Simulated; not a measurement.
**CsCl-type ZrOs**

Method: PBE, scalar-relativistic; no spin polarisation; PAW, 420 eV, Γ-centred 10×10×10 mesh, 0.05 eV Gaussian smearing. The datasets are the program's generated set soft_2.

```
CELL_PARAMETERS angstrom
3.28107 0.00000 0.00000
0.00000 3.28107 0.00000
0.00000 0.00000 3.28107
ATOMIC_POSITIONS crystal
Zr 0.00000 0.00000 0.00000
Os 0.50000 0.50000 0.50000
```

The start was a prototype's sites filled with these elements; the Crystallography Open Database holds the compound in this structure.

The cell is relaxed to zero pressure at this level.

The cell has space group Pm-3m (read at 0.01 Å). In it the stress is 0.00, 0.00, 0.00, 0.00, 0.00, 0.00 GPa and the largest force component 0.000 eV/Å. Each change below starts from this cell, without further relaxation. Stress is in GPa, positive in compression, in the order xx, yy, zz, yz, xz, xy; energies are counted from the cell above and are free energies with the smearing's entropy, which match forces and stress in a metal.

**Question.** What happens when atom 1 (Zr) is moved by 0.08 Å along x?

**Answer.** The energy changes by 23.9 meV per cell, and the force on it along the shift is -0.599 eV/Å (−F/u = 7.49 eV/Å²). Stress: 0.31, 0.45, 0.45, 0.00, 0.00, 0.00.
| atom | Fx (eV/Å) | Fy | Fz |
| --- | --- | --- | --- |
| Zr1 | -0.599 | 0.000 | 0.000 |
| Os2 | 0.599 | 0.000 | 0.000 |
In a harmonic crystal the energy would rise by −½F·u = ½ × 7.49 × 0.08² eV = 24.0 meV, which matches.

**Question.** What happens when atom 1 (Zr) is moved by 0.20 Å along x?

**Answer.** The energy changes by 151.0 meV per cell, and the force on it along the shift is -1.518 eV/Å (−F/u = 7.59 eV/Å²). Stress: 1.71, 2.85, 2.85, 0.00, 0.00, 0.00.
| atom | Fx (eV/Å) | Fy | Fz |
| --- | --- | --- | --- |
| Zr1 | -1.518 | 0.000 | 0.000 |
| Os2 | 1.518 | 0.000 | 0.000 |
In a harmonic crystal the energy would rise by −½F·u = ½ × 7.59 × 0.20² eV = 151.8 meV, which matches.

**Question.** What stress follows from an engineering strain of -1 % in xx, atoms carried along?

**Answer.** 4.01, 1.23, 1.23, 0.00, 0.00, 0.00 GPa; the energy changes by 4.4 meV per cell.
The change of the stress over the strain gives a clamped-atom stiffness of about 401 GPa for this component, a secant value that lies under the elastic constant in tension and over it in compression, by several per cent for each per cent of strain.
In a harmonic crystal the energy would rise by V(½Cε² − σ₀ε), with σ₀ the stress of the unstrained cell, = 4.4 meV, which matches.

**Question.** A single strain component, atoms carried along, gave the stress -0.01, 0.04, -0.01, 0.00, 0.90, 0.00. Which component, and about how large?

**Answer.** An engineering strain of -1 % in xz; the energy changes by 1.0 meV per cell.

**Question.** All atoms and the cell are disturbed at random:
```xyz
2
Lattice="3.2524 -0.0323 -0.0292 -0.0323 3.3346 0.0264 -0.0292 0.0264 3.2637" Properties=species:S:1:pos:R:3 pbc="T T T"
Zr   -0.0753    0.0637    0.0039
Os    1.6707    1.6006    1.6266
```
Give the energy change, the stress and the forces.

**Answer.** 158.2 meV per cell; stress 4.06, -1.57, 3.82, -1.58, 1.62, 0.45 GPa.
```tsv
atom	Fx (eV/Å)	Fy	Fz
Zr1	1.093	-0.907	0.043
Os2	-1.093	0.907	-0.043
```

**Question.** All atoms and the cell are disturbed at random:
```
CELL_PARAMETERS angstrom
3.24466 -0.00361 0.02255
-0.00361 3.29741 0.01521
0.02255 0.01521 3.26304
ATOMIC_POSITIONS crystal
Zr 0.00706 0.99743 0.97825
Os 0.49294 0.50257 0.52175
```
Give the energy change, the stress and the forces.

**Answer.** 100.4 meV per cell; stress 6.14, 1.98, 4.04, -0.76, -1.76, 0.22 GPa.
```tsv
atom	Fx (eV/Å)	Fy	Fz
Zr1	-0.408	0.108	1.140
Os2	0.408	-0.108	-1.140
```

These numbers lack spin–orbit coupling.

Time and hardware: 7 timed runs behind this (PBE single point; inputs of 2 atoms) needed 2.6 to 15 s of wall time each (median 5.6 s), on 2 threads of Arm Neoverse V1. Launch command: `dft run input.yaml --threads 2 --pin off --max-ram 2662MiB --backend cpu --events-out ev --progress --plain --runs-dir out`. The hosts were shared, so the times are rough. The program was a development build.
